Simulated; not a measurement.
Method: DFT PBE, scalar-relativistic, plane waves, PAW. Settings: cutoff 420 eV, Γ-centred meshes spaced at most about 0.3 Å⁻¹, and about 0.25 Å⁻¹ or finer for metals (2π included), Gaussian smearing. No spin polarisation in the final relaxations.

Temperature and zero-point effects are left out.

Two relaxed structures of TaBrF4:

1.

```cif
data_structure
_symmetry_space_group_name_H-M 'Cmmm'
_symmetry_Int_Tables_number 65
_cell_length_a 5.2632
_cell_length_b 7.4643
_cell_length_c 3.6491
_cell_angle_alpha 90.000
_cell_angle_beta 90.000
_cell_angle_gamma 90.000
_cell_volume 143.36
loop_
_atom_site_label
_atom_site_type_symbol
_atom_site_symmetry_multiplicity
_atom_site_Wyckoff_symbol
_atom_site_fract_x
_atom_site_fract_y
_atom_site_fract_z
_atom_site_occupancy
Ta1 Ta 2 d 0.00000 0.00000 0.50000 1
Br1 Br 2 b 0.50000 0.00000 0.00000 1
F1 F 4 i 0.50000 0.35825 0.00000 1
F2 F 4 f 0.25000 0.25000 0.50000 1
```

2.

```cif
data_structure
_symmetry_space_group_name_H-M 'P4/mmm'
_symmetry_Int_Tables_number 123
_cell_length_a 4.0961
_cell_length_b 4.0961
_cell_length_c 6.9084
_cell_angle_alpha 90.000
_cell_angle_beta 90.000
_cell_angle_gamma 90.000
_cell_volume 115.91
loop_
_atom_site_label
_atom_site_type_symbol
_atom_site_symmetry_multiplicity
_atom_site_Wyckoff_symbol
_atom_site_fract_x
_atom_site_fract_y
_atom_site_fract_z
_atom_site_occupancy
Ta1 Ta 1 d 0.50000 0.50000 0.50000 1
Br1 Br 1 a 0.00000 0.00000 0.00000 1
F1 F 2 h 0.50000 0.50000 0.76733 1
F2 F 2 e 0.50000 0.00000 0.50000 1
```

**Question.** Which is lower in energy, and by how much?

**Answer.** Cell 2 is lower, by 0.49 eV/atom. Cell 1 has space group Cmmm (No. 65), 11.9 Å³/atom and no gap on its mesh; cell 2 has space group P4/mmm (No. 123), 19.3 Å³/atom and no gap. Counting Br or F atoms around Ta (for each partner element, those within 1.25 times its shortest distance or 1.15 times the sum of covalent radii, where it is the nearest in units of that sum or under 1.3), cell 1 has Ta 12 and cell 2 has Ta 6. Both come from invented guesses.

No dispersion correction is applied, so the spacing and binding between layers, chains or molecules are poorly described (P4/mmm), and this can change margins and order among such cells. Spin–orbit coupling, which can matter for Ta, is left out. Cells relaxed within their symmetry can be saddle points.

Of two of the runs behind this (PBE cell relaxation; inputs of 6 atoms), the shorter took 1.8 min of wall time and the longer 2.1 min, on one thread of Intel Xeon Platinum 8488C (Sapphire Rapids). Launch command: `dft run input.yaml --threads 1 --pin off --max-ram 2560MiB --backend cpu --events-out ev --progress --plain --runs-dir out`. The hosts were shared, so the times are rough. The program was a development build.
